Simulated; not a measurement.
Theory: DFT PBE, scalar-relativistic, plane waves, PAW, and for the lanthanide a 4f-in-core norm-conserving potential. All cells share a 770 eV cutoff and Γ-centred k meshes spaced at most about 0.3 Å⁻¹ (about 0.25 or finer for metals, 2π included). No spin polarisation.

These are static total energies at zero pressure.

Two relaxed structures of Cs4ErTe:

A.

```cif
data_structure
_symmetry_space_group_name_H-M 'P4/mmm'
_symmetry_Int_Tables_number 123
_cell_length_a 10.0642
_cell_length_b 10.0642
_cell_length_c 4.4806
_cell_angle_alpha 90.000
_cell_angle_beta 90.000
_cell_angle_gamma 90.000
_cell_volume 453.83
loop_
_atom_site_label
_atom_site_type_symbol
_atom_site_symmetry_multiplicity
_atom_site_Wyckoff_symbol
_atom_site_fract_x
_atom_site_fract_y
_atom_site_fract_z
_atom_site_occupancy
Cs1 Cs 4 k 0.71452 0.71452 0.50000 1
Er1 Er 1 a 0.00000 0.00000 0.00000 1
Te1 Te 1 c 0.50000 0.50000 0.00000 1
```

B.

```cif
data_structure
_symmetry_space_group_name_H-M 'P6mm'
_symmetry_Int_Tables_number 183
_cell_length_a 7.2716
_cell_length_b 7.2716
_cell_length_c 10.1752
_cell_angle_alpha 90.000
_cell_angle_beta 90.000
_cell_angle_gamma 120.000
_cell_volume 465.95
loop_
_atom_site_label
_atom_site_type_symbol
_atom_site_symmetry_multiplicity
_atom_site_Wyckoff_symbol
_atom_site_fract_x
_atom_site_fract_y
_atom_site_fract_z
_atom_site_occupancy
Cs1 Cs 2 b 0.33333 0.66667 0.34349 1
Cs2 Cs 2 b 0.33333 0.66667 0.88169 1
Er1 Er 1 a 0.00000 0.00000 0.10157 1
Te1 Te 1 a 0.00000 0.00000 0.82281 1
```

**Question.** Which form is favoured at zero pressure, and by what margin per atom?

**Answer.** B is lower, by 55 meV/atom. A has space group P4/mmm (No. 123), 75.6 Å³/atom and no gap on its mesh; B has space group P6mm (No. 183), 77.7 Å³/atom and no gap. Counting Cs or Er atoms around Te (for each partner element, those within 1.25 times its shortest distance or 1.15 times the sum of covalent radii, where it is the nearest in units of that sum or under 1.3; a plus sign parts groups by distance over the sum of covalent radii), A has Te 8 and B has Te 1+6. In A, around Cs lie 2 Te at 3.79 Å, 4 Cs at 4.32–4.48 Å and 2 Er at 4.64 Å; around Er lie 2 Er at 4.48 Å and 8 Cs at 4.64 Å; Te has 8 Cs at 3.79 Å and 2 Te at 4.48 Å. In B, around Cs on its first site lie 3 Cs at 4.20 Å, 1 Cs at 4.70 Å, 3 Er at 4.87 Å and 1 Cs at 5.48 Å; Er is surrounded by 1 Te at 2.84 Å and 12 Cs at 4.76–4.87 Å; Te is surrounded by 1 Er at 2.84 Å and 6 Cs at 4.24 Å; 1 more site not described. Both come from invented guesses. The lowest form computed isn't among them: it has space group I422 (No. 97), 66.9 Å³/atom and lies 70 meV/atom below the best shown.

These runs have no spin–orbit coupling, which can matter for Te. Cells relaxed within their symmetry can be saddle points. Some structure types and database cells were kept out of the candidates from the start, so a known form may be missing.

The lanthanide is trivalent by construction, without f bands, f moments or other valences.
